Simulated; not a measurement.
This Cd4TeSe3 structure is the end of a relaxation. The cell was found from a structure generator's guess, not taken from experiment.

Level of theory: DFT PBE, scalar-relativistic, plane waves, PAW. Cutoff 420 eV, Γ-centred mesh, Gaussian smearing, no spin polarisation.

```
CELL_PARAMETERS angstrom
4.45675 0.00000 0.00000
-2.22838 3.85966 0.00000
0.00000 0.00000 14.56449
ATOMIC_POSITIONS crystal
Cd 0.33333 0.66667 0.00613
Cd 0.33333 0.66667 0.49096
Cd 0.66667 0.33333 0.24834
Cd 0.66667 0.33333 0.76449
Te 0.33333 0.66667 0.68773
Se 0.33333 0.66667 0.19084
Se 0.66667 0.33333 0.43306
Se 0.66667 0.33333 0.94847
```

The zero of energy is the elements' standard structures at the same level; no fitted shifts are applied.

**Question.** Find its symmetry and describe it.

**Answer.** P3m1 (No. 156), with Te and Se ordered on wurtzite sites. Conventional cell: a = 4.457 Å, c = 14.564 Å. Cd on its first site is surrounded by 4 Se at 2.69–2.71 Å; Cd on its second site is surrounded by 3 Se at 2.71 Å and 1 Te at 2.87 Å; around Te lie 4 Cd at 2.81–2.87 Å; Se on its first site is surrounded by 4 Cd at 2.69–2.71 Å; 4 more sites not described.

**Question.** How far does it lie from the elements in energy?

**Answer.** −0.576 eV/atom. Whether it is stable depends on the other phases of the system, which aren't compared here.

**Question.** Is it a metal?

**Answer.** No, the gap on the 12×12×4 mesh is 0.07 eV.

The last run used a 12×12×4 mesh (in the run's order of axes) for its 8-atom cell and Gaussian smearing of 0.01 eV. Spin–orbit coupling, which can matter for Te, is left out. The reference forms of Se and Te are held partly by dispersion forces, which this level lacks. Small gaps are read on the mesh alone, and bands can cross between its points. Symmetry constrained the relaxation, so the result can be a saddle point.

Wall times with 8 atoms in the input, where recorded: PBE single point, 34 s; PBE cell relaxation (2 runs), 4 to 17 min each. They ran on one thread of Intel Xeon at 2.5 GHz (Skylake/Cascade Lake). Launch command: `dft run input.yaml --threads 1 --pin off --max-ram 2560MiB --backend cpu --events-out ev --progress --plain --runs-dir out`. This isn't a like-for-like benchmark. The hosts were shared with other jobs. The program was a development build.
